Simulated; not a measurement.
RaAlGeH (space group P3m1, from a cell of BaAlGeH)

Level of theory: DFT, PBE, scalar-relativistic, no spin polarisation; plane waves to 600 eV with PAW datasets, Γ-centred 10×10×6 mesh, 0.05 eV Gaussian smearing. The datasets are the program's generated set soft_2.

```xyz
4
Lattice="4.4219 0.0000 0.0000 -2.2109 3.8294 0.0000 0.0000 0.0000 5.4601" Properties=species:S:1:pos:R:3 pbc="T T T"
Ra    0.0000    0.0000    0.0305
Al    2.2109    1.2765    2.9637
Ge    0.0000    2.5530    2.4952
H     2.2109    1.2765    4.6933
```

The start was a prototype's sites filled with these elements, not a measured cell.

The geometry was relaxed with PBE and stays fixed; the gap of the first row includes a band path, the others are on their meshes. A negative pressure means that the level wants a smaller cell.

| level | k-mesh | gap (eV) | P (GPa) | rough cost (core-min) |
| --- | --- | --- | --- | --- |
| PBE | 10×10×6 | 0.77 | 0.0 | – |
| PBEsol | 10×10×6 | 0.75 | -1.9 | 1.1 |
| r²SCAN | 10×10×6 | 1.04 | -0.5 | 1.6 |

Q: What do the gap and the pressure become under LDA (10×10×6)?

A: Gap 0.75 eV, pressure -3.2 GPa; cost about 60 core-seconds.

**Reading the ladder.**

To first order a pressure P at this geometry moves the equilibrium volume by ΔV/V ≈ P/B0, with B0 = 42 GPa from PBE's equation of state: r²SCAN −0.52/42.2 = −1.2 %, about 22.8 Å³/atom; PBEsol −1.92/42.2 = −4.5 %, about 22.1 Å³/atom; LDA −3.22/42.2 = −7.6 %, about 21.4 Å³/atom (from 23.11). These are estimates, not relaxations, and those over 6 % overshoot where the cell shrinks, since it stiffens.

The pressures rise from LDA over PBEsol to PBE. The gradient terms favour an uneven density and so weaken the binding; PBEsol's are smaller than PBE's, and LDA has none.

No row holds spin–orbit coupling, which matters for elements this heavy.

Semilocal functionals underestimate band gaps, commonly by a third or more.

Pressures are a third of the stress tensor's trace; costs are rough, on shared cores.
